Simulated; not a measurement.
## Calculated with an electronic-structure code: YIr₂, settings compared

input.yaml:

```yaml
crystal:
  lattice:
    - [0.0, 3.825353, 3.825353]
    - [3.825353, 0.0, 3.825353]
    - [3.825353, 3.825353, 0.0]
  atoms:
    - { symbol: Ir, position: [0.625, 0.625, 0.625] }
    - { symbol: Ir, position: [0.125, 0.625, 0.625] }
    - { symbol: Ir, position: [0.625, 0.625, 0.125] }
    - { symbol: Ir, position: [0.625, 0.125, 0.625] }
    - { symbol: "Y", position: [0.0, 0.0, 0.0] }
    - { symbol: "Y", position: [0.25, 0.25, 0.25] }
  symmetry: { tolerance: 0.0003 }
kpoints:
  mp_grid: { grid: [4, 4, 4], shift: [0, 0, 0] }
magnetization:
  spin_polarized: false
scf:
  occupations: { method: fermi_dirac, width: 0.115 }
hamiltonian:
  pseudopotentials: { kind: paw }
  xc: r2scan
basis:
  ecutwfc: 500
output:
  forces: true
  stress: true
  eigenvalues: true
  write_density: true
  write_potential: true
  elf: true
  volumetric_format: npy
```

Launch command:

```bash
dft run input.yaml --threads 1 --pin off --max-ram 2560MiB --backend cpu --events-out ev --progress --plain --runs-dir out
```

Origin of the cell: a known structure type with other elements, at an estimated volume, so it need not be a known compound.

Output of this run (shortened):

```
band count auto-derived: 55 (N_el = 90.0; filled up to band 45; 54 by the electrons, moments and atoms)
Pseudopotentials: kind: paw
Pseudopotential: Ir, paw, valence charge 17, recommended cutoff 500 eV (meta_gga), Ir.paw
Pseudopotential: Y, paw, valence charge 11, recommended cutoff 500 eV (meta_gga), Y.paw
Functional definition: r2SCAN
  exchange = r2scan_x(k0 = k0, k1 = k1, a1 = a1)
  correlation = r2scan_c
Crystal: 6 atoms, lattice volume = 111.955 Å³
Basis set: ecut = 500 eV, 2741 PW (Γ), exchange–correlation on 160×160×160 points (64 copies of the dense FFT grid, shifted against one another)
Bands: 55, of which v1, the nominal top of the filled ones, is band 45 counted from 1 (44 counted from 0)
Symmetry: 48 space group operations
[… 8 lines left out …]
Initial density: superposition of atomic densities (neutral atoms: chi_scale 0, normalization atom), corrected by the library's trained network
Functional: x = r2scan, c = r2scan; τ floored in thin density (d = 2e-4 eV/Å³)
SCF iter   1: F=—  HF=-55519.517947 eV  Δρ=1.55e-2  dr2=6.18e-1  dr2_τ=1.78e-1
SCF iter   2: F=—  HF=-55519.554656 eV  Δρ=5.74e-3  dr2=8.14e-2  dr2_τ=1.51e-2  defer=1
SCF iter   3: F=—  HF=-55519.554415 eV  Δρ=2.47e-3  dr2=1.20e-2  dr2_τ=5.22e-4  defer=1
SCF iter   4: F=—  HF=-55519.554056 eV  Δρ=5.97e-4  dr2=5.52e-4  dr2_τ=1.42e-5  defer=1
SCF iter   5: F=—  HF=-55519.554224 eV  Δρ=1.25e-4  dr2=1.26e-5  dr2_τ=2.08e-6  defer=1
SCF iter   6: F=—  HF=-55519.554225 eV  Δρ=4.65e-5  dr2=3.21e-6  dr2_τ=3.04e-7  defer=1
SCF iter   7: F=—  HF=-55519.554227 eV  Δρ=1.67e-5  dr2=5.79e-7  dr2_τ=5.46e-8  defer=1
SCF iter   8: F=-55519.554227 eV  HF=-55519.554227 eV  Δρ=3.20e-6  dr2=1.18e-8  dr2_τ=4.53e-10
SCF 1 converged in 8 iterations: F = -55519.554227 eV  dr2 = 1.18e-8
SCF converged after 8 iterations
Free energy (F): -55519.554227 eV
Harris-Foulkes:  -55519.554227 eV  (|F-HF|=5.11e-9)
Internal energy: -55519.377087 eV  (E = F + TS)
E sigma→0 (E₀):  -55519.465657 eV
Entropy (-TS):   -0.177140 eV (-29.523 meV/atom)
Fermi energy:    18.172788 eV
--- Per-component energies (eV) ---
  E_band       = -910.401097
  E_kinetic    = 3098.068863
  E_local      = -7343.021888  (includes V_loc(G=0)·N_el)
  E_nonlocal   = 396.796448
  E_hartree    = 2833.554953
  E_xc         = -1357.596962
  E_vxc        = -1779.091471  (∫ρ·V_xc dr)
  E_paw        = -42682.036269  (= ΣΔE_a)
  E_vpaw       = -1058.378059  (= ΣTr[D̂ρ^β])
  E_aug_tail   = -0.000023  (compensation charges beyond the density's cutoff)
  E_vtau       = 108.122573  (kinetic-family band-sum trace: ∫τ·v_τ [+ j·A + Jᵃ·Aᵃ] dr)
  E_ewald      = -10463.566728
  E_core_change = -1.575481  (= ΣΔE_core)
  E_smearing   = -0.177140  (= −TS)
  Σ components = -55519.554227   (vs F -55519.554227, Δ=0.00e0)
--- Forces (eV/Å), atoms counted from 1 ---
  atom   1  Ir     0.000000    -0.000000     0.000000
  atom   2  Ir     0.000000    -0.000000     0.000000
  atom   3  Ir     0.000000    -0.000000     0.000000
  atom   4  Ir     0.000000    -0.000000     0.000000
  atom   5  Y      0.000000    -0.000000     0.000000
  atom   6  Y     -0.000000     0.000000     0.000000
  max |Σ_I F_I| component: 4.63e-18 eV/Å
--- Stress (GPa, compression-positive) ---
       -8.267250       0.000000       0.000000
        0.000000      -8.267250      -0.000000
        0.000000      -0.000000      -8.267250
  P = ⅓ Tr σ = -8.2673 GPa (-82.673 kbar)
```

The same input was run again with these changes:

1. `basis.ecutrho_ratio` default → 6
2. `kpoints.mp_grid.grid` [4, 4, 4] → [1, 1, 1]; `hamiltonian.hubbard` default → { sites: [{ species: Ir, l: d, u_eff: 5.0 }], double_counting: amf }
3. `hamiltonian.xc` r2scan → revpbe; `scf.n_extra_bands` default → 32; `hamiltonian.pseudopotentials` { kind: paw } → { kind: nc, accuracy: standard }
4. `basis.xc_grid` default → 3

```
 run        end  SCF iterations  P (GPa)  max force component (eV/Å)  moment (μB)  ΔE(σ→0) (meV/atom)
base  converged               8    -8.27                       0.000            –                   0
   1  converged               8    -8.27                       0.000            –                0.00
   2  converged              12     4.01                       0.000            –                   –
   3  converged               9    -2.61                       0.000            –                   –
   4  converged               8    -8.27                       0.000            –                0.00
```

Energies are compared only where functional, datasets, charge and starting cell are the same.

Not properties of the system: run 2 (too coarse or loose: `kpoints.mp_grid.grid` = [1, 1, 1]).

Caveats of the base run: no moments, though an odd count or open d shells may carry them; no spin-orbit coupling, though heavy elements are present; the k mesh is coarse if the cell is a metal.

Run 3: forces of this functional can be a tenth off on datasets made under PBE; the cutoff lies below the datasets' advice.

Time of the base run: 6.3 s on 1 thread of Intel(R) Xeon(R) 6975P-C (Granite Rapids) (shared host), peak memory 0.72 GiB, from the program's own first density.
